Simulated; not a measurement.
The elements of this relaxed trial crystal are hidden behind letters.

```
lattice vectors (Å)
   4.0789    0.0000    0.0000
  -2.0395    3.5324    0.0000
   0.0000    0.0000   18.4331
fractional positions
X 0.3333 0.6667 0.8235
X 0.6667 0.3333 0.3235
X 0.6667 0.3333 0.1765
X 0.3333 0.6667 0.6765
X 0.0000 0.0000 0.0000
X 0.0000 0.0000 0.5000
Z 0.6667 0.3333 0.9102
Z 0.3333 0.6667 0.4102
Z 0.6667 0.3333 0.5898
Z 0.3333 0.6667 0.0898
```

Method: DFT PBE, scalar-relativistic, plane waves, PAW. The final run on the 10-atom cell used 420 eV, a Γ-centred 12×12×2 mesh, 0.01 eV smearing and no spin polarisation.

| Item | Value |
| --- | --- |
| Space group | P6_3/mmc (No. 194) |
| Conventional cell | a = 4.079 Å, c = 18.433 Å |
| Volume per atom | 26.56 Å³ |
| Density | 6.19 g/cm³ |
| Energy over the elements | −0.387 eV/atom |
| Gap on the 12×12×2 mesh of the 10-atom cell | 0.10 eV |

Energies are uncorrected and count from the elements' standard states at the same level.

**Question.** X is a d-block element of period 5 and Z is a p-block element of period 4. Which elements are they?

**Answer.** X = Cd, Z = Se, so the formula is Cd3Se2. Density times volume gives a mean mass of 6.19 × 26.56/1.6605 = 99.0 u per atom, and this set has 99.0 u. Among the elements that the hints allow, noble gases aside, only these give it. Cd on a site of symmetry 3m is surrounded by 1 Cd at 2.71 Å and 3 Se at 2.85 Å; Cd on a site of symmetry -3m has 6 Se at 2.88 Å; Se has 6 Cd at 2.85–2.88 Å.

Kohn–Sham gaps at this level usually fall short of measured ones. A later test with randomly moved atoms came back to the same energy, though modes that don't fit the test's cell weren't probed. Small gaps are read on the mesh alone, and bands can cross between its points.

Of two of the runs behind this (PBE cell relaxation; inputs of 10 atoms), the shorter took 65 s of wall time and the longer 4.5 min, on one thread of Arm Neoverse V1. Launch command: `dft run input.yaml --threads 1 --pin off --max-ram 2560MiB --backend cpu --events-out ev --progress --plain --runs-dir out`. The hosts were shared with other jobs. The program was a development build.
